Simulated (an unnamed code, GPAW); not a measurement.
## A script for ZrO$_{2}$ (GLLB-SC)

These are simulated results from GPAW 26.7.0, not measurements. The cell was built from a prototype and was relaxed with r2SCAN in plane waves (unnamed code). It may be hypothetical. It is a single sheet, repeated along a and b, with vacuum along c. All runs are without spin polarisation.

The sheet's in-plane cell has a = 3.266 Å, b = 3.266 Å (γ = 120.0°), and its outermost atoms lie 1.91 Å apart along the normal. Zr is surrounded by 6 O at 2.11 Å; O is surrounded by 3 Zr at 2.11 Å.

GLLB-SC is a model potential. Its fundamental gap is the Kohn-Sham gap plus a derivative discontinuity, which the script evaluates at the band edges among the listed k points. Its total energy isn't variational and serves nothing here.

Input script:

```python
import json
from ase import Atoms
from gpaw import GPAW, PW, FermiDirac

atoms = Atoms(['Zr', 'O', 'O'],
              cell=[[3.266109, -0.0, -0.0], [-1.633055, 2.828534, 0.0], [-0.0, -0.0, 29.28267]],
              scaled_positions=[[-0.0, -0.0, 0.307349], [0.333333, 0.666667, 0.339955], [0.666667, 0.333333, 0.274743]],
              pbc=True)
calc = GPAW(mode=PW(400), xc='GLLBSC', kpts={'size': (6, 6, 1), 'gamma': True},
            occupations=FermiDirac(0.02), maxiter=100, legacy_gpaw=True, txt='gpaw.txt')
atoms.calc = calc
res = {'energy': atoms.get_potential_energy(force_consistent=True)}
res['electrons'] = calc.get_number_of_electrons()
res['k'] = calc.get_ibz_k_points().tolist()
res['levels'] = [calc.get_eigenvalues(kpt=i).tolist() for i in range(len(res['k']))]
points = [[0.0, 0.0, 0.0], [0.5, 0.0, 0.0], [0.333333, 0.333333, 0.0], [0.171875, 0.171875, 0.0]]
bands = calc.fixed_density(kpts=points, symmetry='off', nbands=round(res['electrons']) // 2 + 6, convergence={'bands': -2}, txt='bands.txt')
res['points'] = [bands.get_eigenvalues(kpt=i).tolist() for i in range(len(points))]
homo, lumo = bands.get_homo_lumo()
potential = calc.hamiltonian.xc.response.calculate_discontinuity_potential(homo, lumo)
res['discontinuity'] = bands.hamiltonian.xc.response.calculate_discontinuity(potential)
json.dump(res, open('results.json', 'w'))
print('free energy (eV):', round(res['energy'], 5))
```

Command: `python run.py`.

The log gpaw.txt, trimmed of paths, versions and times, then the last line on the terminal. An iter line gives the energy in eV and the logarithms of the changes of orbitals (plane waves alone) and density (c: converged):

```
___ ___ ___ _ _ _
 |   |   |_  | | | |

 | | | | | . | | | |

 |__ |  _|___|_____|  26.7.0
 |___|_|

Input parameters:
  kpts: {gamma: True,
         size: (6, 6, 1)}
  maxiter: 100
  mode: {ecut: 400.0,
         name: pw}
  occupations: {fixmagmom: False,
                name: fermi-dirac,
                width: 0.02}
  xc: GLLBSC

System changes: positions, numbers, cell, pbc, initial_charges, initial_magmoms

Initialize ...

species:
  Zr:
    name:    Zirconium
    Z:       40.0
    valence: 12
    core:    28
    charge:  0.0  # [|e|]
    compensation charges:
      type: gauss
      rc: 0.40  # [Å]
      lmax: 2
    cutoffs:
      filter: 2.39  # [Å]
      core: 1.59  # [Å]
    projectors
    | kind |    occ | energy [eV] | rcut [Å] |

    |------|--------|-------------|----------|

    |   4s |  2.000 |     -54.225 |    1.323 |

    |   5s |  2.000 |      -5.327 |    1.323 |

    |   4p |  6.000 |     -32.363 |    1.334 |

    |   5p |  0.000 |      -2.090 |    1.334 |

    |   4d |  2.000 |      -4.018 |    1.244 |

    |    d |        |      23.193 |    1.244 |

    Using partial waves for Zr as LCAO basis

  O:
    name:    Oxygen
    Z:       8.0
    valence: 6
    core:    2
    charge:  0.0  # [|e|]
    compensation charges:
      type: gauss
      rc: 0.21  # [Å]
      lmax: 2
    cutoffs:
      filter: 1.17  # [Å]
      core: 0.83  # [Å]
    projectors
    | kind |    occ | energy [eV] | rcut [Å] |

    |------|--------|-------------|----------|

    |   2s |  2.000 |     -28.986 |    0.688 |

    |   2p |  4.000 |     -13.358 |    0.598 |

    |    s |        |      -1.774 |    0.688 |

    |    p |        |      13.853 |    0.598 |

    |    d |        |       0.000 |    0.619 |

    Using partial waves for O as LCAO basis

Reference energy: -101904.634916  # eV

Spin-paired calculation

Convergence criteria:
 Maximum [total energy] change in last 3 cyles: 0.0005 eV / valence electron
 Maximum integral of absolute [dens]ity change: 0.0001 electrons / valence electron
 Maximum integral of absolute [eigenst]ate change: 4e-08 eV^2 / valence electron
 Maximum number of scf [iter]ations: 100
 (Square brackets indicate name in SCF output, whereas a 'c' in
 the SCF output indicates the quantity has converged.)

Symmetries present (total): 1

  ( 1  0  0)
  ( 0  1  0)
  ( 0  0  1)

36 k-points: 6 x 6 x 1 Monkhorst-Pack grid + [1/12,1/12,0.000000]
20 k-points in the irreducible part of the Brillouin zone
       k-points in crystal coordinates                weights
   0:     0.00000000    0.00000000    0.00000000          1/36
   1:     0.00000000    0.16666667    0.00000000          2/36
   2:     0.00000000    0.33333333    0.00000000          2/36
   3:     0.00000000    0.50000000    0.00000000          1/36
   4:     0.16666667   -0.33333333    0.00000000          2/36
   5:     0.16666667   -0.16666667    0.00000000          2/36
   6:     0.16666667    0.00000000    0.00000000          2/36
   7:     0.16666667    0.16666667    0.00000000          2/36
   8:     0.16666667    0.33333333    0.00000000          2/36
   9:     0.16666667    0.50000000    0.00000000          2/36
          ...
  19:     0.50000000    0.50000000    0.00000000          1/36

Wave functions: Plane wave expansion
  Cutoff energy: 400.000 eV
  Number of coefficients (min, max): 4893, 4967
  Pulay-stress correction: 0.000000 eV/Ang^3 (de/decut=0.000000)
  Using FFTW library
  ScaLapack parameters: grid=1x1, blocksize=None
  Wavefunction extrapolation:
    Improved wavefunction reuse through dual PAW basis

Occupation numbers: Fermi-Dirac:
  width: 0.0200  # eV

Eigensolver
   Davidson(niter=2)

Densities:
  Coarse grid: 16*16*140 grid
  Fine grid: 32*32*280 grid
  Total Charge: 0.000000

Density mixing:
  Method: separate
  Backend: msr1
  Linear mixing parameter: 0.05
  old densities: 10
  Width of damping distribution: 1.1
  Damping of long wavelength oscillations: 20

Hamiltonian:
  XC and Coulomb potentials evaluated on a 32*32*280 grid
  Using the GLLBSC Exchange-Correlation functional
  External potential:
    NoExternalPotential

XC parameters: GLLBSC functional being used consists of
  -----------------------------------------------------------------------
  | Weight | Module     | Description                                   |

  -----------------------------------------------------------------------
  |  1.000 | SCREENING  | GGA_X_PBE_SOL with 2 nearest neighbor stencil |

  |  1.000 | RESPONSE   | eps=0.0500 eV                                 |

  |  1.000 | XC         | GGA_C_PBE_SOL with 2 nearest neighbor stencil |

  -----------------------------------------------------------------------

Total number of cores used: 1

Number of atoms: 3
Number of atomic orbitals: 21
Number of bands in calculation: 19
Number of valence electrons: 24
Bands to converge: occupied

... initialized

Initializing position-dependent things.

Density initialized from atomic densities
Creating initial wave functions:
  19 bands from LCAO basis set
Positions:
   0 Zr     0.000000    0.000000    8.999999    ( 0.0000,  0.0000,  0.0000)
   1 O     -0.000002    1.885690    9.954790    ( 0.0000,  0.0000,  0.0000)
   2 O      1.633056    0.942844    8.045209    ( 0.0000,  0.0000,  0.0000)

Unit cell:
           periodic     x           y           z      points  spacing
  1. axis:    yes    3.266109   -0.000000   -0.000000    16     0.1768
  2. axis:    yes   -1.633055    2.828534    0.000000    16     0.1768
  3. axis:    yes   -0.000000   -0.000000   29.282670   140     0.2092

  Lengths:   3.266109   3.266110  29.282670
  Angles:   90.000000  90.000000 120.000002

Effective grid spacing dv^(1/3) = 0.1962

iter:   1   -35.120285
iter:   2   -33.641653   -0.77  -0.82
iter:   3   -24.528091   +0.48  -0.84
iter:   4   -24.784244   -1.03  -1.09
iter:   5   -26.076420   -0.80  -1.41
iter:   6   -24.136199   -1.30  -1.33
iter:   7   -23.937098   -1.67  -2.26
iter:   8   -24.077314   -2.63  -2.20
iter:   9   -24.068268   -3.50  -2.80
iter:  10   -24.061445   -4.11  -3.61
iter:  11   -24.064354c  -4.69  -3.53
iter:  12   -24.069627c  -5.25  -3.57
iter:  13   -24.069266c  -5.96  -4.17c
iter:  14   -24.068373c  -6.51  -4.21c
iter:  15   -24.068021c  -6.88  -4.42c
iter:  16   -24.067829c  -7.08  -4.65c
iter:  17   -24.067680c  -7.32  -5.07c
iter:  18   -24.067724c  -7.84c -5.33c

Converged after 18 iterations.

Energy contributions relative to reference atoms: (reference = -101904.634916)

Kinetic:        +16.123195
Potential:      -14.952500
External:        +0.000000
XC:             -24.900397
Entropy (-ST):   -0.000000
Local:           -0.338023
SIC:             +0.000000
--------------------------
Free energy:    -24.067724
Extrapolated:   -24.067724

GLLBSC response reference energy: -8.61055 eV (from HOMO)

Showing only first 2 kpts
 Kpt  Band  Eigenvalues  Occupancy
  0    10     -8.84618    2.00000
  0    11     -8.84618    2.00000
  0    12     -2.56568    0.00000
  0    13     -2.56326    0.00000

  1    10     -9.05625    2.00000
  1    11     -8.87236    2.00000
  1    12     -2.58672    0.00000
  1    13     -2.05649    0.00000

Fermi level: -4.09238

Gap: 5.967 eV
Transition (v -> c):
  (s=0, k=4, n=11, [0.17, -0.33, 0.00]) -> (s=0, k=3, n=12, [0.00, 0.50, 0.00])
Direct/indirect transitions are different
Direct gap: 6.107 eV
Transition at: (s=0, k=2, n=11, [0.00, 0.33, 0.00])

free energy (eV): -24.06772
```

The gap in the log is over the mesh alone; results.json adds the listed points. GLLB-SC gives a gap of 7.69 eV (5.968 eV Kohn-Sham over the listed points plus 1.724 eV discontinuity). On the same cell, plane-wave PBE (unnamed code, 12×12×1 k points and the special points) gives a gap of 4.46 eV and r2SCAN a gap of 4.98 eV; on shared hosts these took about 7.2 and 21 core-seconds on the 3-atom cell. Semilocal gaps usually lie below measured ones.
